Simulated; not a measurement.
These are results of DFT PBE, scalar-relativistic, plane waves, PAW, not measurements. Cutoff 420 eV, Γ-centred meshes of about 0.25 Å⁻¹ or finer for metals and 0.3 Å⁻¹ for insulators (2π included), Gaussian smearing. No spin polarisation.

Temperature and zero-point effects are left out.

Compare these two cells of Na2Te2H, each relaxed at this level.

1.

```xyz
5
Lattice="-2.7951 2.7951 4.0243 2.7951 -2.7951 4.0243 2.7951 2.7951 -4.0243" Properties=species:S:1:pos:R:3 pbc="T T T"
Na    2.7951    0.0000    2.2564
Na    0.0000    2.7951    2.2564
Te    0.0000    0.0000    4.3922
Te    0.0000    0.0000    8.0162
H     0.0000    0.0000    1.7097
```

2.

```xyz
5
Lattice="-2.2344 2.2344 7.5847 2.2344 -2.2344 7.5847 2.2344 2.2344 -7.5847" Properties=species:S:1:pos:R:3 pbc="T T T"
Na    0.0000    0.0000    5.2254
Na    0.0000    0.0000    9.9441
Te    0.0000    0.0000    1.9503
Te    0.0000    0.0000   13.2192
H     0.0000    0.0000    0.0000
```

Task: Which is lower in energy, and by how much?

Result: Cell 1 is lower, by 47 meV/atom. Cell 1 has space group I4mm (No. 107), 25.2 Å³/atom and no gap on its mesh; cell 2 has space group I4/mmm (No. 139), 30.3 Å³/atom and no gap. The shortest distance is 1.74 Å (Te–H) in cell 1 and 1.95 Å (Te–H) in cell 2. The denser one is the lower, and pressure would at first widen the difference. In cell 1, Na is surrounded by 2 H at 2.85 Å and 8 Te at 3.29–3.61 Å; Te on its first site has 1 H at 2.68 Å; H has 1 Te at 1.74 Å, 1 Te at 2.68 Å and 4 Na at 2.85 Å; 1 more site not described. In cell 2, around Na lie 5 Te at 3.19–3.28 Å; around Te lie 1 H at 1.95 Å and 5 Na at 3.19–3.28 Å; around H lie 2 Te at 1.95 Å. Both come from trial cells of a structure search, whose lowest cell (P-1, 27.1 Å³/atom) lies 111 meV/atom below the lower of the two.

These runs have no spin–orbit coupling, which can matter for Te. In I4mm, I4/mmm an odd number of electrons in the primitive cell allows no gap without spin; a larger cell or a magnetic state could open one. With hydrogen, zero-point motion can shift such differences by 10 meV/atom or more. Cells relaxed within their symmetry can be saddle points. Some candidate types were left out of the draw beforehand, so a known form may be missing.

Time and hardware: 3 of the runs behind this (PBE cell relaxation; inputs of 5 to 10 atoms) needed 2.2 to 3.8 min of wall time each, on one thread of Arm Neoverse V1. Launch command: `dft run input.yaml --threads 1 --pin off --max-ram 2560MiB --backend cpu --events-out ev --progress --plain --runs-dir out`. The hosts were shared with other jobs. The program was a development build.
